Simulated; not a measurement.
A crystal relaxed with r2SCAN has space group P-4m2 (No. 115) and a = 4.156 Å, c = 11.821 Å.

```
atom  site       x       y       z
  Xx    2g  0.5000  0.0000  0.8840
  As    1b  0.5000  0.5000  0.0000
  As    2e  0.0000  0.0000  0.2309
  In    2g  0.5000  0.0000  0.3660
  As    1c  0.5000  0.5000  0.5000
```

The r2SCAN gap is direct at Γ: 0.34 eV. HSE06 gives a direct gap of 0.70 eV at Γ. Meshes: r2SCAN 6×6×2, HSE06 4×4×2.

Q: Which element is Xx?
A. Al
B. Tl
C. B
D. Ga

A: D. Xx is Ga: InGaAs₂, ordered on the zincblende lattice (P-4m2) with 8 atoms a cell. Ga has 4 As at 2.48–2.49 Å; As has 4 Ga at 2.49 Å; As has 2 Ga at 2.48 Å and 2 In at 2.62 Å; In has 4 As at 2.61–2.62 Å; As has 4 In at 2.61 Å.

Spin-unpolarised throughout. Whether this structure exists isn't addressed.

No spin-orbit coupling is included; it can move band edges with weight on the heavy atoms by tenths of an eV.

The meshes of the hybrids are coarse, so their gaps aren't converged to the digits shown.

Timing: 5 timed runs behind this (inputs of 8 atoms) took 18 s to 3.2 min of wall time each (median 47 s), on 4 threads of Arm Neoverse V2. For example: r2SCAN single point, 18 s; HSE06 single point, 3.2 min. This isn't a like-for-like benchmark. The hosts were shared, so the times are rough. The program was a development build.
